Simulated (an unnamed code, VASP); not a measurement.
**MgF2: VASP beside the unnamed code**

```xyz
3
Lattice="0.0000 2.4996 2.4996 2.4996 0.0000 2.4996 2.4996 2.4996 0.0000" Properties=species:S:1:pos:R:3 pbc="T T T"
Mg    0.0000    0.0000    0.0000
F     1.2498    1.2498    1.2498
F     3.7495    3.7495    3.7495
```

Alike in both runs: task electric field gradients; functional PBE; k mesh 14 × 14 × 14; occupations fermi-dirac, width 0.05 eV; no spin polarisation.

```csv
,VASP,unnamed code
version,VASP 6.6.1,unnamed code
potentials or method,"VASP PAW PBE potentials, release 64 (Mg, F)","PAW with the unnamed code's default frozen-core files, scalar-relativistic"
plane-wave cutoff (eV),520,420
valence electrons in the cell,16,24
```

```csv
,VASP,unnamed code,unnamed code less VASP
gap on the k mesh at the Fermi level (eV),6.14,6.18,+0.042
pressure (GPa),-0.9,0.0,+0.91
Vzz of the field gradient on the site that differs most (V/Å²),0.0,0.0,+0.01
```

The functional is the same, so the differences come from potentials, cutoffs and numerics. The two sets of potentials don't hold the same shells in valence.

A k mesh can miss the band edges. PBE gaps usually lie below the measured ones, often by a third to a half.
